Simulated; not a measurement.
Theory: DFT PBE, scalar-relativistic, plane waves, PAW. Cutoff 420 eV, Γ-centred meshes of about 0.25 Å⁻¹ or finer for metals and 0.3 Å⁻¹ for insulators (2π included), Gaussian smearing. No spin polarisation.

All energies are static (0 K, no zero-point motion).

Compare these two cells of Be₂Se₃, each relaxed at this level.

A.

```
CELL_PARAMETERS angstrom
3.78260 0.00000 0.00000
0.00000 3.78260 0.00000
0.00000 0.00000 7.18757
ATOMIC_POSITIONS crystal
Be 0.00000 0.50000 0.18143
Be 0.50000 0.00000 0.81857
Se 0.00000 0.00000 0.00000
Se 0.50000 0.50000 0.66425
Se 0.50000 0.50000 0.33575
```

B.

```
CELL_PARAMETERS angstrom
8.05338 0.00000 0.00000
0.00000 1.83789 3.32331
0.00000 -1.83789 3.32331
ATOMIC_POSITIONS crystal
Be 0.74678 0.44171 0.44171
Be 0.25322 0.44171 0.44171
Se 0.83574 0.77526 0.77526
Se 0.16426 0.77526 0.77526
Se 0.50000 0.55574 0.55574
```

Task: Which form is favoured at zero pressure, and by what margin per atom?

Result: A is lower, by 58 meV/atom. A has space group P-4m2 (No. 115), 20.6 Å³/atom and no gap on its mesh; B has space group Amm2 (No. 38), 19.7 Å³/atom and no gap. A holds Se–Se pairs (shortest 2.36 Å); in B the shortest Se–Se distance is 2.65 Å, near bonding range too. The lower one is the more open, so pressure narrows the difference. In A, Be has 4 Se at 2.19–2.30 Å; Se on a site of symmetry -4m2 has 4 Be at 2.30 Å; around Se on a site of symmetry 2mm lie 2 Be at 2.19 Å and 1 Se at 2.36 Å. In B, Be has 1 Se at 2.13 Å and 3 Se at 2.26–2.33 Å; Se on a site of symmetry m is surrounded by 3 Be at 2.26–2.33 Å and 1 Se at 2.65 Å; around Se on a site of symmetry mm2 lie 2 Be at 2.13 Å. Both come from trial cells of a structure search, whose lowest cell (P1, 20.9 Å³/atom) lies 45 meV/atom below the lower of the two.

With atoms moved at random, B (by 103 meV/atom) fell into a lower structure. A had no clear such test and can be a saddle point. Some types were kept out of the candidates beforehand, so the set may lack a known form.

The preference for A fits simple electron counting. Two Be²⁺ ions supply four electrons, too few to make three separate Se²⁻ ions, but enough for one Se²⁻ and one Se₂²⁻. A realises this arrangement, with a Se–Se single bond of 2.36 Å and every Be bound to four Se. In B the corresponding contact is stretched to 2.65 Å, which suggests a weakened bond with some charge in its σ* orbital and a matching electron deficit on the Se bound to only two Be. The loss of Se–Se bonding probably outweighs the gain from denser packing.

Such a balanced count would ordinarily favour a semiconductor, so the missing gap in A is notable. The Se–Se σ* band may truly overlap the Se lone-pair states, or PBE may place it too low; the metallic character is therefore not secure. Nor does the ordering of the two cells show that Be₂Se₃ would resist separation into BeSe, the well-established compound, and elemental selenium.

Cost: 3 of the runs behind this (PBE cell relaxation; inputs of 5 to 10 atoms) took 45 s to 13 min of wall time each, on one thread of Intel Xeon Platinum 8488C (Sapphire Rapids). Launch command: `dft run input.yaml --threads 1 --pin off --max-ram 2560MiB --backend cpu --events-out ev --progress --plain --runs-dir out`. The hosts were shared with other jobs. The program was a development build.
